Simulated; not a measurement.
## Relaxing molybdenum (hcp)

All numbers below come from DFT, PBE, plane waves (420 eV) with PAW, scalar-relativistic.

k-point mesh 13×13×7, Fermi-Dirac smearing 0.1 eV, no spin polarisation. Cell and atoms relax.

Starting structure:

```cif
data_structure
_symmetry_space_group_name_H-M 'P 1'
_symmetry_Int_Tables_number 1
_cell_length_a 2.8039
_cell_length_b 2.8039
_cell_length_c 4.5788
_cell_angle_alpha 90.000
_cell_angle_beta 90.000
_cell_angle_gamma 120.000
_cell_volume 31.18
loop_
_atom_site_label
_atom_site_type_symbol
_atom_site_fract_x
_atom_site_fract_y
_atom_site_fract_z
_atom_site_occupancy
Mo1 Mo 0.33333 0.66667 0.25000 1
Mo2 Mo 0.66667 0.33333 0.75000 1
```

Problem. What cell does the relaxation end in?

Solution. P6_3/mmc with a = 2.760 Å, c = 4.886 Å (c/a = 1.771); 16.12 Å³ per atom against 15.59 at the start (3.4 %).

Problem. How much energy does the relaxation gain?

Solution. 34.0 meV per atom.

Path of the relaxation (the plane waves are chosen anew near the end, which can shift the energy a little):

| step | E − E(final) (meV/atom) | V (Å³/atom) | P (GPa) | max force (eV/Å) |
| --- | --- | --- | --- | --- |
| 0 | 33.96 | 15.588 | 6.87 | 0.000 |
| 1 | 18.01 | 16.041 | -0.02 | 0.000 |
| 2 | 9.00 | 16.287 | -3.16 | 0.000 |
| 3 | 5.02 | 16.421 | -3.90 | 0.000 |
| 4 | 0.18 | 16.119 | -0.02 | 0.000 |
| 5 | 0.17 | 16.115 | 0.00 | 0.000 |
| 6 | 0.00 | 16.115 | 0.01 | 0.000 |

Timing: the PBE relaxation behind this (2 atoms in its input) took 29 s (wall time) on one thread (processor not recorded). The program was a development build.
